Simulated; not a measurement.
**Formation energy of Li$_{3}$Al (L12 type)**

```
CELL_PARAMETERS angstrom
4.00643 0.00000 0.00000
0.00000 4.00643 0.00000
0.00000 0.00000 4.00643
ATOMIC_POSITIONS crystal
Al 0.00000 0.00000 0.00000
Li 0.00000 0.50000 0.50000
Li 0.50000 0.00000 0.50000
Li 0.50000 0.50000 0.00000
```

The cell comes from a relaxation on PAW files under the same functional, begun from a prototype that needn't be the stable phase.

Level of theory: DFT with LDA, scalar-relativistic, in the program; a Γ-centred 9×9×9 k mesh, Fermi–Dirac smearing of 0.05 eV, no spin polarisation. LAPW: all electrons, basis error target 0.5 meV/atom; PAW: frozen-core files, cutoff 420 eV.

The elements are taken as Al fcc, Li bcc, each relaxed on PAW files under the same functional and computed by the same method as the compound; zero-point and thermal terms are left out.

The PAW files were made under PBE.

Q: Give the formation energy by each method, with the residual pressure at this cell and the LAPW gap.

A: 

```json
{"method": "LAPW", "ΔE(formation) (eV/atom)": "-0.062", "P at this cell (GPa)": "-0.02", "gap (eV)": "0.00"}
{"method": "PAW", "ΔE(formation) (eV/atom)": "-0.061", "P at this cell (GPa)": "-0.03", "gap (eV)": "–"}
```

Q: Give the LAPW value for one formula unit in kJ/mol.

A: -0.062 eV/atom × 4 atoms × 96.485 kJ/(mol·eV) = -23.9 kJ/mol, at zero temperature and without zero-point motion.

Of two timed runs behind this (inputs of 4 atoms), the shorter took 12 s of wall time and the longer 35 s, on one thread of Intel Xeon Platinum 8259CL (Skylake/Cascade Lake). Launch command: `dft run input.yaml --threads 1 --pin off --max-ram 3072MiB --backend cpu --events-out ev --progress --plain --runs-dir out`. The hosts were shared, so the times are rough. The program was a development build.
